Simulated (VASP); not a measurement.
# Si (a cell with a defect) in VASP: relaxation of the atoms with PBE

Aim: the relaxation of the atoms of Si (a cell with a defect) with PBE.

All numbers are computed with VASP 6.6.1; they aren't measurements. Logs are shortened: lines on timing, memory, paths and dates and some standing lists are left out, and cuts for length are marked.

## 1. The crystal as given

The cell holds a defect, 63 atoms: a = 10.938 Å, b = 10.938 Å, c = 10.938 Å, α = 90.00°, β = 90.00°, γ = 90.00°.

The cell was built by a generator and needn't be a form met in nature.

## 2. Relaxation of the atoms, PBE

Contents of INCAR:

```
SYSTEM = Si
PREC = Accurate
ENCUT = 300
EDIFF = 1E-6
ISMEAR = -1
SIGMA = 0.05
LREAL = .FALSE.
LASPH = .TRUE.
NELM = 80
ALGO = Normal
ISIF = 2
LWAVE = .FALSE.
LCHARG = .FALSE.
GGA = PE
IBRION = 2
NSW = 60
EDIFFG = -0.005
```

Contents of KPOINTS:

```
regular mesh
0
G
  2 2 2
  0 0 0
```

Contents of POSCAR:

```
Si
1.0
   10.9380000000      0.0000000000      0.0000000000
    0.0000000000     10.9380000000      0.0000000000
    0.0000000000      0.0000000000     10.9380000000
Si
63
Direct
    0.7500000000      0.2500000000      0.0000000000
    0.7500000000      0.0000000000      0.2500000000
    0.0000000000      0.0000000000      0.0000000000
    0.2500000000      0.2500000000      0.0000000000
    0.5000000000      0.5000000000      0.0000000000
    0.7500000000      0.7500000000      0.0000000000
    0.2500000000      0.0000000000      0.2500000000
    0.5000000000      0.2500000000      0.2500000000
    0.7500000000      0.5000000000      0.2500000000
    0.5000000000      0.0000000000      0.5000000000
    0.7500000000      0.2500000000      0.5000000000
    0.7500000000      0.0000000000      0.7500000000
    0.0000000000      0.5000000000      0.0000000000
    0.2500000000      0.7500000000      0.0000000000
    0.0000000000      0.2500000000      0.2500000000
    0.2500000000      0.5000000000      0.2500000000
    0.5000000000      0.7500000000      0.2500000000
    0.0000000000      0.0000000000      0.5000000000
    0.2500000000      0.2500000000      0.5000000000
    0.5000000000      0.5000000000      0.5000000000
    0.7500000000      0.7500000000      0.5000000000
    0.2500000000      0.0000000000      0.7500000000
    0.5000000000      0.2500000000      0.7500000000
    0.7500000000      0.5000000000      0.7500000000
    0.0000000000      0.7500000000      0.2500000000
    0.0000000000      0.5000000000      0.5000000000
    0.2500000000      0.7500000000      0.5000000000
    0.0000000000      0.2500000000      0.7500000000
    0.2500000000      0.5000000000      0.7500000000
    0.5000000000      0.7500000000      0.7500000000
    0.0000000000      0.7500000000      0.7500000000
    0.6250000000      0.1250000000      0.1250000000
    0.8750000000      0.3750000000      0.1250000000
    0.8750000000      0.1250000000      0.3750000000
    0.1250000000      0.1250000000      0.1250000000
    0.3750000000      0.3750000000      0.1250000000
    0.6250000000      0.6250000000      0.1250000000
    0.8750000000      0.8750000000      0.1250000000
    0.3750000000      0.1250000000      0.3750000000
    0.6250000000      0.3750000000      0.3750000000
    0.8750000000      0.6250000000      0.3750000000
    0.6250000000      0.1250000000      0.6250000000
    0.8750000000      0.3750000000      0.6250000000
    0.8750000000      0.1250000000      0.8750000000
    0.1250000000      0.6250000000      0.1250000000
    0.3750000000      0.8750000000      0.1250000000
    0.1250000000      0.3750000000      0.3750000000
    0.3750000000      0.6250000000      0.3750000000
    0.6250000000      0.8750000000      0.3750000000
    0.1250000000      0.1250000000      0.6250000000
    0.3750000000      0.3750000000      0.6250000000
    0.6250000000      0.6250000000      0.6250000000
    0.8750000000      0.8750000000      0.6250000000
    0.3750000000      0.1250000000      0.8750000000
    0.6250000000      0.3750000000      0.8750000000
    0.8750000000      0.6250000000      0.8750000000
    0.1250000000      0.8750000000      0.3750000000
    0.1250000000      0.6250000000      0.6250000000
    0.3750000000      0.8750000000      0.6250000000
    0.1250000000      0.3750000000      0.8750000000
    0.3750000000      0.6250000000      0.8750000000
    0.5625000000      0.9375000000      0.9375000000
    0.1250000000      0.8750000000      0.8750000000
```

Potentials or basis: VASP PAW PBE potentials, release 64 (Si).

The run is started by

```console
cat potpaw_PBE.64/Si/POTCAR > POTCAR
mpirun -np 1 vasp_std > vasp.out
```

OUTCAR:

```text
SYSTEM = Si
   PREC = Accurate
   ENCUT = 300
   EDIFF = 1E-6
   ISMEAR = -1
   LREAL = .FALSE.
   LASPH = .TRUE.
   NELM = 80
   ISIF = 2
   GGA = PE
   IBRION = 2
   NSW = 60
   EDIFFG = -0.005

 ion  position               nearest neighbor table
   1  0.750  0.250  0.000-  32 2.37  33 2.37  44 2.37  55 2.37
   2  0.750  0.000  0.250-  32 2.37  34 2.37  38 2.37  49 2.37
   3  0.000  0.000  0.000-  35 2.37  38 2.37  44 2.37  63 2.37
   4  0.250  0.250  0.000-  35 2.37  36 2.37  54 2.37  60 2.37
   5  0.500  0.500  0.000-  36 2.37  37 2.37  55 2.37  61 2.37
   6  0.750  0.750  0.000-  37 2.37  38 2.37  56 2.37  62 2.98
[... 53 lines left out ...]
  60  0.125  0.375  0.875-   4 2.37  13 2.37  28 2.37  29 2.37
  61  0.375  0.625  0.875-   5 2.37  14 2.37  29 2.37  30 2.37
  62  0.562  0.938  0.938-   6 2.98  12 2.98  30 2.98  32 2.98  46 2.98  54 2.98
  63  0.125  0.875  0.875-   3 2.37  14 2.37  22 2.37  31 2.37

  LATTYP: Found a simple cubic cell.
 ALAT       =    10.9380000000

  Lattice vectors:

 A1 = (  10.9380000000,   0.0000000000,   0.0000000000)
 A2 = (   0.0000000000,  10.9380000000,   0.0000000000)
 A3 = (   0.0000000000,   0.0000000000,  10.9380000000)

Analysis of symmetry for initial positions (statically):
=====================================================================
 Subroutine PRICEL returns:
 Original cell was already a primitive cell.

 Routine SETGRP: Setting up the symmetry group for a
 simple cubic supercell.

 Subroutine GETGRP returns: Found 12 space group operations
 (whereof  2 operations were pure point group operations)
 out of a pool of 48 trial point group operations.

The static configuration has the point symmetry C_1h.
 The point group associated with its full space group is D_3d.

Analysis of symmetry for dynamics (positions and initial velocities):
=====================================================================
 Subroutine PRICEL returns:
 Original cell was already a primitive cell.

 Routine SETGRP: Setting up the symmetry group for a
 simple cubic supercell.

 Subroutine GETGRP returns: Found 12 space group operations
 (whereof  2 operations were pure point group operations)
 out of a pool of 48 trial point group operations.

The dynamic configuration has the point symmetry C_1h.
 The point group associated with its full space group is D_3d.

 Subroutine INISYM returns: Found 12 space group operations
 (whereof  2 operations are pure point group operations),
 and found     1 'primitive' translations

----------------------------------------------------------------------------------------

                                     Primitive cell

  volume of cell :    1308.6206

  direct lattice vectors                    reciprocal lattice vectors
    10.938000000  0.000000000  0.000000000     0.091424392  0.000000000  0.000000000
     0.000000000 10.938000000  0.000000000     0.000000000  0.091424392  0.000000000
     0.000000000  0.000000000 10.938000000     0.000000000  0.000000000  0.091424392

  length of vectors
    10.938000000 10.938000000 10.938000000     0.091424392  0.091424392  0.091424392

  position of ions in fractional coordinates (direct lattice)
     0.750000000  0.250000000  0.000000000
     0.750000000  0.000000000  0.250000000
     0.000000000  0.000000000  0.000000000
     0.250000000  0.250000000  0.000000000
     0.500000000  0.500000000  0.000000000
     0.750000000  0.750000000  0.000000000
[... 55 lines left out ...]
     0.562500000  0.937500000  0.937500000
     0.125000000  0.875000000  0.875000000

  ion indices of the primitive-cell ions
   primitive index   ion index
                 1           1
                 2           2
                 3           3
                 4           4
                 5           5
                 6           6
[... 55 lines left out ...]
                62          62
                63          63

[... 23 lines left out ...]

 Found      4 irreducible k-points:

 Following reciprocal coordinates:
            Coordinates               Weight
  0.000000  0.000000  0.000000      1.000000
  0.500000  0.000000  0.000000      3.000000
  0.500000  0.500000  0.000000      3.000000
  0.500000  0.500000  0.500000      1.000000
   k-points           NKPTS =      4   k-points in BZ     NKDIM =      4   number of bands    NBANDS=    158
   number of dos      NEDOS =    301   number of ions     NIONS =     63
   total plane-waves  NPLWV = 262144
   dimension x,y,z NGX =    64 NGY =   64 NGZ =   64
   dimension x,y,z NGXF=   128 NGYF=  128 NGZF=  128
   ions per type =              63
   NGX,Y,Z   is equivalent  to a cutoff of   9.73,  9.73,  9.73 a.u.
   NGXF,Y,Z  is equivalent  to a cutoff of  19.45, 19.45, 19.45 a.u.
 SYSTEM =  Si
   PREC   = accura    normal or accurate (medium, high low for compatibility)
   ISTART =      0    job   : 0-new  1-cont  2-samecut
   ICHARG =      2    charge: 1-file 2-atom 10-const
   ISPIN  =      1    spin polarized calculation?
   LNONCOLLINEAR =      F non collinear calculations
   LSORBIT =      F    spin-orbit coupling
   LASPH  =      T    aspherical Exc in radial PAW
   ENCUT  =  300.0 eV  22.05 Ry    4.70 a.u.  15.45 15.45 15.45*2*pi/ulx,y,z
   NELM   =     80;   NELMIN=  2; NELMDL= -5     # of ELM steps
   EDIFF  = 0.1E-05   stopping-criterion for ELM
   LREAL  =      F    real-space projection
   EDIFFG = -.5E-02   stopping-criterion for IOM
   NSW    =     60    number of steps for IOM
   IBRION =      2    ionic relax: 0-MD 1-quasi-New 2-CG
   NFREE  =      1    steps in history (QN), initial steepest desc. (CG)
   ISIF   =      2    stress and relaxation
   ISYM   =      2    0-nonsym 1-usesym 2-fastsym
   POTIM  = 0.5000    time-step for ionic-motion
   TEBEG  =    0.0;   TEEND  =   0.0 temperature during run
   PSTRESS=    0.0 pullay stress
   NELECT =     252.0000    total number of electrons
   NUPDOWN=      -1.0000    fix difference up-down
   EMIN   =  10.00;   EMAX   =-10.00  energy-range for DOS
   EFERMI =   0.00;   METHOD = LEGACY
   ISMEAR =    -1;   SIGMA  =   0.05  broadening in eV -4-tet -1-fermi 0-gaus
   EFERMI_NEDOS =   21; number of points for ismear=-14 and -15
   IALGO  =     38    algorithm
   IMIX   =      4    mixing-type and parameters
     AMIX     =   0.40;   BMIX     =  1.00
     AMIX_MAG =   1.60;   BMIX_MAG =  1.00
  volume/ion in A,a.u.               =      20.77       140.17
  Fermi-wavevector in a.u.,A,eV,Ry     =   0.945374  1.786498 12.159968  0.893732
  Thomas-Fermi vector in A             =   2.073270
   LORBIT       =      0    0 simple, 1 ext, 2 COOP (PROOUT), +10 PAW based schemes
   GGA     = PE    functional components
   LHFCALC =     F    Hartree Fock is set to
   AEXX    =    0.0000 exact exchange contribution
   IVDW    =     0    specifies the selected vdW correction
   LEPSILON=     F    determine dielectric tensor
   LRPA    =     F    only Hartree local field effects (RPA)
 conjugate gradient relaxation of ions
 non-spin polarized calculation
  energy-cutoff  :      300.00
  volume of cell :     1308.62
 maximum number of plane-waves:     15515
 NGX is ok and might be reduce to    64
   NGX = 31   NGY = 31   NGZ = 31

--------------------------------------- Ionic step        1  -------------------------------------------

 number of electron     252.0000031 magnetization

 Free energy of the ion-electron system (eV)
  ---------------------------------------------------
  ext. energy  EPLUGINS =         0.00000000
  ---------------------------------------------------
  free energy    TOTEN  =      -336.93539580 eV

  energy without entropy =     -336.89913960  energy(sigma->0) =     -336.91726770

------------------------ aborting loop because EDIFF is reached ----------------------------------------

  FORCE on cell =-STRESS in cart. coord.  units (eV):
  Direction    XX          YY          ZZ          XY          YZ          ZX
  --------------------------------------------------------------------------------------
  -------------------------------------------------------------------------------------
  Total       -8.1022690     -8.1022690     -8.1022690      3.2311070     -3.2311070      3.2311070
  in kB       -9.9198130     -9.9198130     -9.9198130      3.9559261     -3.9559261      3.9559261
  external PRESSURE =      -9.9198130 kB  Pullay stress =       0.0000000 kB
[... 272 lines left out ...]
  FREE ENERGIE OF THE ION-ELECTRON SYSTEM (eV)
  ---------------------------------------------------
  free  energy   TOTEN  =      -337.3265802485 eV

  energy  without entropy=     -337.2958630003  energy(sigma->0) =     -337.31122162

[... ionic steps 4 to 16 ...]

--------------------------------------- Ionic step       17  -------------------------------------------

 number of electron     252.0000022 magnetization

------------------------ aborting loop because EDIFF is reached ----------------------------------------
[... 189 lines left out ...]
--------------------------------------- Ionic step       19  -------------------------------------------

 number of electron     252.0000022 magnetization

 Free energy of the ion-electron system (eV)
  ---------------------------------------------------
  ext. energy  EPLUGINS =         0.00000000
  ---------------------------------------------------
  free energy    TOTEN  =      -337.73342619 eV

  energy without entropy =     -337.69362594  energy(sigma->0) =     -337.71352607

 E-fermi :   5.4663     XC(G=0):  -9.2904

 val. band max:        5.4183629242   @ k =   0.5000   0.0000   0.0000
 cond. band min:       5.6264300539   @ k =   0.5000   0.5000   0.5000
 fundamental gap:      0.2080671296
 Fermi energy:         5.4662977397

 k-point     1 :       0.0000    0.0000    0.0000
  band No.  band energies     occupation
      1      -6.2542      2.00000
      2      -5.2333      2.00000
      3      -5.2333      2.00000
      4      -5.2020      2.00000
      5      -5.2020      2.00000
      6      -5.1602      2.00000
[... 553 lines left out ...]
    137       7.0783      0.00000
    138       7.0859      0.00000
 [bands above 138 left out]

------------------------ aborting loop because EDIFF is reached ----------------------------------------

  FORCE on cell =-STRESS in cart. coord.  units (eV):
  Direction    XX          YY          ZZ          XY          YZ          ZX
  --------------------------------------------------------------------------------------
  -------------------------------------------------------------------------------------
  Total      -14.7040439    -14.7040439    -14.7040439      4.2081251     -4.2081251      4.2081251
  in kB      -18.0025330    -18.0025330    -18.0025330      5.1521141     -5.1521141      5.1521141
  external PRESSURE =     -18.0025330 kB  Pullay stress =       0.0000000 kB
[... 78 lines left out ...]
  FREE ENERGIE OF THE ION-ELECTRON SYSTEM (eV)
  ---------------------------------------------------
  free  energy   TOTEN  =      -337.7334261933 eV

  energy  without entropy=     -337.6936259370  energy(sigma->0) =     -337.71352607

 reached required accuracy - stopping structural energy minimisation
```

It took 1.9 h on 1 thread of Intel Xeon Platinum 8559C (Emerald Rapids), shared host; peak memory 0.73 GiB.

What came out:

- Free energy: -337.7334 eV
- Energy gained by relaxing: 12.7 meV/atom
- Ionic steps: 19
- Pressure after relaxing: -1.8 GPa
- Largest force after relaxing: 0.005 eV/Å
- Band gap on the k mesh: none (metal or under the smearing width)

Forces in eV/Å, atoms in the order of the input:
```
Si   0.001  0.004  0.002
Si   0.001  0.002  0.004
Si   0.005  0.000  0.000
Si   0.000  0.000  0.003
Si   0.000 -0.005  0.000
Si   0.003 -0.003  0.002
Si   0.000  0.003  0.000
Si  -0.003  0.000  0.000
Si   0.002 -0.003  0.000
Si   0.000  0.000 -0.005
Si   0.002  0.000 -0.003
Si   0.003  0.002 -0.003
Si   0.001 -0.001 -0.001
Si  -0.004 -0.001  0.002
Si  -0.002 -0.001 -0.001
Si   0.001  0.002 -0.001
Si  -0.002 -0.001  0.004
Si   0.001 -0.001 -0.001
Si   0.001 -0.001  0.002
Si   0.001 -0.001 -0.001
Si  -0.001  0.001  0.000
Si  -0.004  0.002 -0.001
Si  -0.002  0.004 -0.001
Si  -0.001  0.000  0.001
Si   0.003 -0.002  0.000
Si   0.001 -0.001 -0.001
Si   0.000 -0.002 -0.003
Si   0.003  0.000 -0.002
Si   0.000 -0.003 -0.002
Si  -0.002 -0.003 -0.003
Si   0.000  0.001  0.001
Si   0.002  0.003  0.003
Si   0.000  0.003  0.002
Si   0.000  0.002  0.003
Si   0.000 -0.001 -0.001
Si   0.001  0.000 -0.001
Si   0.002 -0.004  0.001
Si   0.004 -0.002  0.001
Si   0.001 -0.001  0.000
Si  -0.001  0.001  0.001
Si  -0.001  0.001 -0.002
Si   0.002  0.001 -0.004
Si  -0.001 -0.002  0.001
Si   0.004  0.001 -0.002
Si  -0.003  0.000  0.002
Si  -0.003 -0.002  0.003
Si  -0.001  0.001  0.001
Si  -0.002  0.000  0.003
Si   0.000  0.000  0.005
Si  -0.003  0.002  0.000
Si  -0.002  0.003  0.000
Si   0.003  0.000  0.000
Si   0.000 -0.003  0.000
Si  -0.003  0.003 -0.002
Si   0.000  0.005  0.000
Si   0.000  0.000 -0.003
Si  -0.001  0.001  0.001
Si   0.002  0.001  0.001
Si  -0.001 -0.002 -0.004
Si  -0.001  0.001  0.001
Si  -0.001 -0.004 -0.002
Si   0.000  0.000  0.000
Si  -0.005  0.000  0.000
```

Stress tensor (GPa, compression positive):
```
-1.80  0.52  0.52
 0.52 -1.80 -0.52
 0.52 -0.52 -1.80
```

The path:
| step | energy change (eV) | largest force (eV/Å) | pressure (GPa) |
| --- | --- | --- | --- |
| 1 | 0.0000 | 0.9325 | -0.99 |
| 2 | -0.2391 | 0.6632 | -1.11 |
| 3 | -0.3912 | 0.6321 | -1.26 |
| 4 | -0.5561 | 0.5121 | -1.41 |
| 5 | -0.6925 | 0.2681 | -1.73 |
| 6 | -0.6933 | 0.2840 | -1.70 |
| 7 | -0.7416 | 0.1683 | -1.75 |
| 8 | -0.7660 | 0.1558 | -1.79 |
| 9 | -0.7785 | 0.0746 | -1.80 |
| 10 | -0.7803 | 0.0657 | -1.80 |
| 11 | -0.7864 | 0.0392 | -1.80 |
| 12 | -0.7881 | 0.0721 | -1.80 |
| 13 | -0.7927 | 0.0412 | -1.81 |
| 14 | -0.7941 | 0.0442 | -1.81 |
| 15 | -0.7972 | 0.0234 | -1.81 |
| 16 | -0.7972 | 0.0233 | -1.81 |
| 17 | -0.7979 | 0.0116 | -1.80 |
| 18 | -0.7979 | 0.0091 | -1.80 |
| 19 | -0.7980 | 0.0048 | -1.80 |

Final structure:
```
Si
1.0
    10.93800    0.00000    0.00000
     0.00000   10.93800    0.00000
     0.00000    0.00000   10.93800
Si
63
Cartesian
  8.2082 2.7265 0.0014
  8.2082 0.0014 2.7265
  10.9363 10.9372 10.9372
  2.8307 2.6383 10.8955
  5.4698 5.4707 10.9372
  8.0262 8.3808 0.0086
  2.8307 10.8955 2.6383
  5.5115 2.6383 2.6383
  8.2152 5.4702 2.7430
  5.4698 10.9372 5.4707
  8.2152 2.7430 5.4702
  8.0262 0.0086 8.3808
  10.9158 5.4912 10.9315
  2.7425 8.1988 0.0014
  0.0304 2.7174 2.7174
  2.7516 5.4386 2.7174
  5.4676 8.1988 2.7265
  10.9158 10.9315 5.4912
  2.7516 2.7174 5.4386
  5.4755 5.4912 5.4912
  8.1813 8.2257 5.5120
  2.7425 0.0014 8.1988
  5.4676 2.7265 8.1988
  8.1813 5.5120 8.2257
  10.9368 8.1918 2.7430
  10.9358 5.4712 5.4712
  2.7260 8.1918 5.4702
  10.9368 2.7430 8.1918
  2.7260 5.4702 8.1918
  5.4604 8.3808 8.3808
  10.8950 8.2257 8.2257
  6.8449 1.1900 1.1900
  9.5793 4.1005 1.3790
  9.5793 1.3790 4.1005
  1.4102 1.3451 1.3451
  4.1239 4.0588 1.3451
  6.8377 6.8443 1.3719
  9.5627 9.5693 1.3719
  4.1239 1.3451 4.0588
  6.8298 4.0795 4.0795
  9.5536 6.8534 4.1321
  6.8377 1.3719 6.8443
  9.5536 4.1321 6.8534
  9.5627 1.3719 9.5693
  1.3685 6.8277 1.3790
  4.2790 9.5621 1.1900
  1.3694 4.0996 4.0996
  4.0900 6.8277 4.1005
  6.8355 9.5715 4.1001
  1.3685 1.3790 6.8277
  4.0900 4.1005 6.8277
  6.7938 6.9325 6.9325
  9.4745 9.6132 6.9325
  4.2790 1.1900 9.5621
  6.8355 4.1001 9.5715
  9.4745 6.9325 9.6132
  1.3895 9.5772 4.0795
  1.3369 6.8534 6.8534
  4.0971 9.5693 6.8443
  1.3895 4.0795 9.5772
  4.0971 6.8443 9.5693
  6.1526 10.2544 10.2544
  1.3689 9.5715 9.5715
```

Levels at points of the mesh, in eV from the Fermi level:
```tsv
k point	band 121	band 122	band 123	band 124	band 125	band 126	band 127	band 128	band 129	band 130
(0.00, 0.00, 0.00)	-0.90	-0.90	-0.48	-0.48	-0.23	0.41	0.41	0.68	0.74	0.74
(0.50, 0.00, 0.00)	-0.97	-0.94	-0.87	-0.71	-0.69	-0.27	-0.05	0.43	0.68	0.76
(0.50, 0.50, 0.00)	-1.30	-1.05	-0.86	-0.41	-0.30	-0.13	0.29	0.64	1.20	1.30
(0.50, 0.50, 0.50)	-0.67	-0.63	-0.63	-0.53	-0.53	0.16	0.16	0.66	1.32	1.32
```

Caveat: the cutoff is under 1.25 times the usual one of these potentials, so pressure, stress and relaxed cells hold a basis-set (Pulay) error.
